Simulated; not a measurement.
Theory: DFT PBE, scalar-relativistic, plane waves, PAW. Settings: cutoff 420 eV, Γ-centred meshes spaced at most about 0.3 Å⁻¹, and about 0.25 Å⁻¹ or finer for metals (2π included), Gaussian smearing. No spin polarisation in the final relaxations.

All energies are static (0 K, no zero-point motion). All come from trial cells, and lower structures may exist.

Question: Which of these relaxed structures of NiGe is the lowest in energy?
A.

```
CELL_PARAMETERS angstrom
3.57504 0.00000 0.00000
-1.78752 3.09608 0.00000
0.00000 0.00000 2.63292
ATOMIC_POSITIONS crystal
Ni 0.00000 0.00000 0.00000
Ge 0.66667 0.33333 0.50000
```

B.

```
CELL_PARAMETERS angstrom
5.30058 0.00000 0.00000
-2.65029 4.59044 0.00000
0.00000 0.00000 4.55577
ATOMIC_POSITIONS crystal
Ni 0.50000 0.00000 0.50000
Ni 0.00000 0.50000 0.50000
Ni 0.50000 0.50000 0.50000
Ge 0.50000 0.00000 0.00000
Ge 0.00000 0.50000 0.00000
Ge 0.50000 0.50000 0.00000
```

C.

```
CELL_PARAMETERS angstrom
0.00000 2.45193 2.45193
2.45193 0.00000 2.45193
2.45193 2.45193 0.00000
ATOMIC_POSITIONS crystal
Ni 0.00000 0.00000 0.00000
Ge 0.50000 0.50000 0.50000
```

Answer: A. It has space group P-6m2 (No. 187); the next, C, with the rock salt type, space group Fm-3m (No. 225), lies 223 meV/atom higher. Counting Ge atoms around Ni (those within 1.25 times the shortest such distance or 1.15 times the sum of covalent radii), the lowest and the next both have Ni 6. The lowest holds Ge–Ge chains (shortest 2.63 Å); in the next the shortest Ge–Ge distance is 3.47 Å.

Trial moments died out on the coarse mesh in P-6m2, Fm-3m and P6/mmm; another magnetic start might hold. Cells relaxed within their symmetry can be saddle points. The part of the Crystallography Open Database at hand lists NiGe in space group No. 62, which no cell shown has. Some structure types and database cells were kept out of the candidates from the start, so a known form may be missing.

Wall-clock times with 2 to 6 atoms in the input, where recorded: PBE single point (3 runs), 2.7 to 74 s each; PBE cell relaxation (3 runs), 34 s to 3.2 min each. They ran on one thread of Arm Neoverse V1. Launch command: `dft run input.yaml --threads 1 --pin off --max-ram 2560MiB --backend cpu --events-out ev --progress --plain --runs-dir out`. Each time covers all that its run computed. The hosts were shared, and the program was a development build.
